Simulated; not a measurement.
Two states of ScMn2As2

```
Sc Mn As
1.0
     4.11929   -0.16876    0.10033
    -2.20579    3.62339   -0.23581
     0.16505   -0.35263    7.11025
Sc Mn As
1 2 2
Direct
  0.97709 0.00956 0.97871
  0.23549 0.68737 0.60791
  0.68117 0.40791 0.36158
  0.28880 0.64637 0.26082
  0.71575 0.37917 0.73756
```

Level: r2SCAN; 500 eV; 5×5×3 (shifted by 0.5, 0.5, 0 steps) mesh; fermi-dirac occupations (width 0.1 eV); the program, fixed geometry.

State A: Mn2 along (0.34, -0.68, -0.65), Mn3 along (0.34, -0.68, -0.65) (spinors with spin-orbit coupling). State B: Mn2 along (0.02, -0.05, 1.00), Mn3 along (-0.02, 0.05, -1.00) (spinors with spin-orbit coupling).

Compare the two self-consistent states.

State B is lower by 69.3 meV an atom at zero smearing.

| state | free energy (meV/atom) | largest moment in a small sphere (μB) | net moment (μB/cell) | gap on mesh (eV) | pressure (GPa) | largest force (eV/Å) |
| --- | --- | --- | --- | --- | --- | --- |
| A | 68.8 | 3.60 | 8.02 | metal | 3.5 | 6.94 |
| B | 0.0 | 3.71 | 0.59 | metal | 3.7 | 7.01 |

Origin: a cell with some sites substituted, so it need not be a known compound. Caveats: the k mesh is coarse if the cell is a metal; atoms or cell far from equilibrium.

Time and hardware: of two timed runs behind this (inputs of 5 atoms), the shorter needed 6.4 min of wall time and the longer 6.7 min, on 2 threads (processor not recorded). The program was a development build.
